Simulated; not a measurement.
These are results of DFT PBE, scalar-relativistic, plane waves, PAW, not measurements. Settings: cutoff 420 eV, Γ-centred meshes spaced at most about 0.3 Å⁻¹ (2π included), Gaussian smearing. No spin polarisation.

These are static total energies at zero pressure.

Two forms of HfSn2Se6 were relaxed alike.

A.

```
CELL_PARAMETERS angstrom
6.68737 0.00000 0.00000
-3.34368 5.79143 0.00000
0.00000 0.00000 7.09825
ATOMIC_POSITIONS crystal
Hf 0.00000 0.00000 0.00000
Sn 0.66667 0.33333 0.00000
Sn 0.33333 0.66667 0.00000
Se 0.33040 0.33040 0.77654
Se 0.00000 0.66960 0.77654
Se 0.66960 0.00000 0.77654
Se 0.00000 0.33040 0.22346
Se 0.66960 0.66960 0.22346
Se 0.33040 0.00000 0.22346
```

B.

```
CELL_PARAMETERS angstrom
3.83760 0.00000 0.00000
-1.91880 3.32346 0.00000
0.00000 0.00000 21.15223
ATOMIC_POSITIONS crystal
Hf 0.00000 0.00000 0.00000
Sn 0.00000 0.00000 0.33283
Sn 0.00000 0.00000 0.66717
Se 0.33333 0.66667 0.07317
Se 0.33333 0.66667 0.40874
Se 0.33333 0.66667 0.74308
Se 0.66667 0.33333 0.25692
Se 0.66667 0.33333 0.59126
Se 0.66667 0.33333 0.92683
```

Question: Which arrangement of the elements on these sites is preferred, and by what margin?

Answer: B is lower, by 60 meV/atom. The two share one framework of sites and differ in which element sits where. A has Hf and Sn ordered on cadmium iodide sites, space group P-31m (No. 162), 30.5 Å³/atom and a gap of 0.34 eV on its mesh; B has Hf and Sn ordered on cadmium iodide sites, space group P-3m1 (No. 164), 30.0 Å³/atom and a gap of 0.45 eV. Counting Se atoms around Hf and Sn (those within 1.25 times the shortest such distance or 1.15 times the sum of covalent radii), A and B both have Hf 6, Sn 6. Both come from invented guesses. Shaken at random and relaxed again, B came back.

Weakly bound directions are ill-defined at this level, which has no dispersion term (P-31m, P-3m1), and this can change margins and order among such cells. These runs have no spin–orbit coupling, which can matter for Hf. Kohn–Sham gaps at this level usually fall short of measured ones. Cells without such a test can be saddle points.
